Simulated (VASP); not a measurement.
Write the native input for VASP 6.6.1 that does the following.

```yaml
Task: relaxation of cell and atoms
Functional: PBE
Potentials_or_basis: VASP PAW PBE potentials, release 64 (Mn_pv)
Cutoff: 600 eV
k_mesh: 27 × 27 × 26
Occupations: gaussian, width 0.1 eV
Spin: no spin polarisation
Dipole_correction: no
Further_INCAR_settings: ALGO = Fast; EDIFF = 1e-06; IBRION = 2; EDIFFG = -0.01; NSW = 100; ISIF = 3
```

The structure of Mn lies in POSCAR:

```
Mn
1.0
    2.4828716261      0.0000000000      0.0000000000
   -1.2414358130      2.1502299025      0.0000000000
    0.0000000000      0.0000000000      2.1344661209
Mn
1
Direct
    0.0000000000      0.0000000000      0.0000000000
```

The cell was built by a generator and needn't be a form met in nature.

One way to write it, as run:

INCAR

```
SYSTEM = Mn
PREC     = Accurate       ! precision mode
ENCUT    = 600            ! plane-wave cutoff, eV
EDIFF    = 1E-6           ! SCF threshold, eV
ISMEAR   = 0              ! smearing method
SIGMA    = 0.1            ! smearing width, eV
LREAL    = .FALSE.        ! projectors in reciprocal space
LASPH    = .TRUE.         ! aspherical terms in the spheres
NELM     = 100            ! most SCF steps
ALGO     = Fast           ! electronic algorithm
ISIF     = 3              ! what is computed and relaxed
LWAVE    = .FALSE.        ! write WAVECAR
LCHARG   = .FALSE.        ! write CHGCAR
GGA      = PE             ! functional
IBRION   = 2              ! ionic algorithm
NSW      = 100            ! ionic steps
EDIFFG   = -0.01          ! ionic threshold
```

KPOINTS

```
Automatic mesh
0
G
  27 27 26
  0 0 0
```

Potentials or basis: VASP PAW PBE potentials, release 64 (Mn_pv).

Run with:

```sh
$ cat potpaw_PBE.64/Mn_pv/POTCAR > POTCAR
$ mpirun -np 1 vasp_std > vasp.out
```

It gave:

- Relaxed volume: 11.41 Å³/atom
- Relaxed cell: a = 2.482 Å, b = 2.482 Å, c = 2.137 Å, α = 90.00°, β = 90.00°, γ = 120.00°
- Space group after relaxing (to 0.05 Å): P6/mmm (No. 191)
- Energy gained by relaxing: 0.0 meV/atom
- Ionic steps: 3
- Pressure after relaxing: 0.0 GPa
- Band gap on the k mesh: none (metal or under the smearing width)

Caveat: the run has no spin polarisation.

It took 87 s on 1 thread of Intel(R) Xeon(R) 6975P-C (Granite Rapids), with other jobs on the host, peak memory 0.26 GiB.
